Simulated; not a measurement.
These are results of an electronic-structure code, DFT PBE, scalar-relativistic, plane waves, PAW, not measurements. Settings: cutoff 420 eV, Γ-centred meshes spaced at most about 0.3 Å⁻¹, and about 0.25 Å⁻¹ or finer for metals (2π included), Gaussian smearing. Spin is collinear in cells that carry moments; the others ran without spin or lost their moments.

All energies are static (0 K, no zero-point motion).

Task: Order these relaxed structures of VSbS4 by energy, lowest first, with the energy over the lowest of them.
A.
(no moments)
```
V Sb S
1.0
    -3.51542    3.51542    2.74929
     3.51542   -3.51542    2.74929
     3.51542    3.51542   -2.74929
V Sb S
1 1 4
Direct
  0.00000 0.00000 0.00000
  0.50000 0.50000 0.00000
  0.77222 0.77222 0.54444
  0.22778 0.22778 0.45556
  0.77222 0.22778 0.00000
  0.22778 0.77222 0.00000
```

B.
(parallel moments up to 2.0 μB)
```
V Sb S
1.0
     3.31941    0.00000    0.00000
     0.00000    3.31941    0.00000
     0.00000    0.00000   10.61114
V Sb S
1 1 4
Direct
  0.00000 0.00000 0.00000
  0.50000 0.50000 0.50000
  0.00000 0.00000 0.65149
  0.00000 0.00000 0.34851
  0.50000 0.50000 0.10575
  0.50000 0.50000 0.89425
```

C.
(parallel moments up to 2.7 μB)
```
V Sb S
1.0
     0.00000    3.78964    3.78964
     3.78964    0.00000    3.78964
     3.78964    3.78964    0.00000
V Sb S
1 1 4
Cartesian
  5.6845 5.6845 5.6845
  0.0000 0.0000 0.0000
  4.7197 2.8596 4.7197
  2.8596 2.8596 2.8596
  2.8596 4.7197 4.7197
  4.7197 4.7197 2.8596
```

Result: B (0 meV/atom), A (13 meV/atom), C (872 meV/atom). Forms: B P4/mmm; A I4/mmm; C F-43m. Counting S or Sb atoms around V (for each partner element, those within 1.25 times its shortest distance or 1.15 times the sum of covalent radii, where it is the nearest in units of that sum or under 1.3): B has V 8; A has V 6; C has V 16. B holds S–S pairs (shortest 2.24 Å) (bonds between like non-metal atoms; other contacts aren't counted). All come from invented guesses. Even the lowest of the cells shown lies +0.05 eV/atom against the elements.

The k mesh leaves some 4 meV/atom of noise in the energy of each metallic cell. No dispersion correction is applied, so the spacing and binding between layers, chains or molecules are poorly described (P4/mmm), and this can change margins and order among such cells. These runs have no spin–orbit coupling, which can matter for Sb. No Hubbard U is applied to the 3d shell of V. The magnetic state reached may not be the lowest. Cells relaxed within their symmetry can be saddle points. Some types were kept out of the candidates beforehand, so the set may lack a known form.
